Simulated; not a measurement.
Computed with DFT PBE, scalar-relativistic, plane waves, PAW. All cells share a 420 eV cutoff and Γ-centred k meshes spaced at most about 0.3 Å⁻¹ (2π included). No spin polarisation.

These are static total energies at zero pressure.

Compare these two cells of Be3As2, each relaxed at this level.

A.

```
Be As
1.0
     3.09290   -1.97367    0.00000
     3.09290    1.97367    0.00000
    -1.24991    0.00000    5.89598
Be As
3 2
Direct
  0.68703 0.59964 0.37637
  0.76457 0.23543 0.00000
  0.40036 0.31297 0.62364
  0.34316 0.19496 0.23569
  0.80504 0.65684 0.76431
```

B.

```
Be As
1.0
     1.83256    1.05803    7.68075
    -1.83256    1.05803    7.68075
     0.00000   -2.11606    7.68075
Be As
3 2
Direct
  0.00000 0.00000 0.00000
  0.29852 0.29852 0.29852
  0.70148 0.70148 0.70148
  0.40597 0.40597 0.40597
  0.59403 0.59403 0.59403
```

Question: Which form is favoured at zero pressure, and by what margin per atom?

Answer: A is lower, by 167 meV/atom. A has space group C2 (No. 5), 14.4 Å³/atom and a gap of 0.37 eV on its mesh; B has space group R-3m (No. 166), 17.9 Å³/atom and a gap of 0.14 eV. Counting As atoms around Be (those within 1.25 times the shortest such distance or 1.15 times the sum of covalent radii; the shortest distance is added where it is long for a bond; a slash parts the counts of unlike sites), A has Be 4 and B has Be 4/6 from 2.7 Å. In A, around Be on a site of symmetry 1 lie 3 As at 2.24–2.30 Å, 4 Be at 2.42–2.65 Å and 1 As at 2.45 Å; around Be on a site of symmetry 2 lie 4 As at 2.30–2.34 Å and 2 Be at 2.42 Å; As has 6 Be at 2.24–2.45 Å. In B, Be on a site of symmetry -3m has 6 Be at 2.26 Å and 6 As at 2.70 Å; Be on a site of symmetry 3m is surrounded by 3 Be at 2.26 Å, 3 As at 2.29 Å, 1 As at 2.48 Å and 3 Be at 2.66 Å; As is surrounded by 3 Be at 2.29 Å, 1 Be at 2.48 Å and 3 Be at 2.70 Å. Origin: A, invented, then shaken at random and relaxed again; B, invented. Checks on A: phonons real on a 2×2×1 q mesh, imaginary between its points (to 56i cm⁻¹, which can come from the interpolation).

No dispersion correction is applied, so the spacing and binding between layers, chains or molecules are poorly described (R-3m), and this can change margins and order among such cells. Kohn–Sham gaps at this level usually fall short of measured ones. Cells relaxed within their symmetry can be saddle points.
